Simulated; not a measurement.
**Formation energy of PaRuGe (BaPtSb-type structure)**

Computed with an electronic-structure code (plane waves, PAW, 420 eV cutoff): PBEsol, scalar-relativistic, collinear spin, Γ-centred 8×8×10 mesh, 0.05 eV Gaussian smearing. The datasets are the program's generated set soft_2.

The structure was built from a prototype; whether the compound forms in it isn't claimed.

The structure is hexagonal, space group P-6m2 (No. 187). Conventional cell: a = 4.398 Å, b = 4.398 Å, c = 3.269 Å, α = 90.00°, β = 90.00°, γ = 120.00°. Pa (site symmetry -6m2) is surrounded by 6 Ru at 3.02 Å and 6 Ge at 3.02 Å and 2 Pa at 3.27 Å. Ru (site symmetry -6m2) is surrounded by 3 Ge at 2.54 Å. Ge (site symmetry -6m2) is surrounded by 3 Ru at 2.54 Å. (Shells end 15 % past the nearest neighbour.)

The elements were computed in their standard states with the same datasets, cutoff and functional (metals past bismuth relaxed, though not below 94.5 % of their measured volumes, the rest of the way estimated from pressure and bulk modulus). Total energies depend on the potentials used, so only differences within one code and one set of settings carry meaning.

Energy of the relaxed cell (3 atoms, smearing extrapolated to zero): -23538.643 eV. Elements, in eV/atom: Pa -13466.883, Ru -5816.503, Ge -4253.497.

Q: What is the formation energy?

A: [-23538.643 − (1 × -13466.883 + 1 × -5816.503 + 1 × -4253.497)] / 3 = -0.59 eV/atom, or -57 kJ per mole of atoms.

The value is for 0 K, without zero-point energy. A negative value shows stability against the elements alone, not against other compounds or structures.

With 43 valence electrons in the calculation's cell and no magnetic order, the bands, two electrons each, can't all be full or empty: band theory demands a metal. (Only strong correlation, outside this picture, could make a Mott insulator of it.)

No spin–orbit coupling, a notable omission for heavy elements. The run wasn't fully tested for a lower electronic state. The starting moments died out; a magnetic state reached from other starts isn't excluded.

Time and hardware: the run behind this (3 atoms in its input, 2 SCF iterations) took 56 s of wall time on 4 threads of Arm Neoverse N1. Launch command: `dft run input.yaml --threads 4 --pin off --max-ram 4096MiB --backend cpu --events-out ev --progress --plain --runs-dir out`. The host was shared, and the program was a development build.
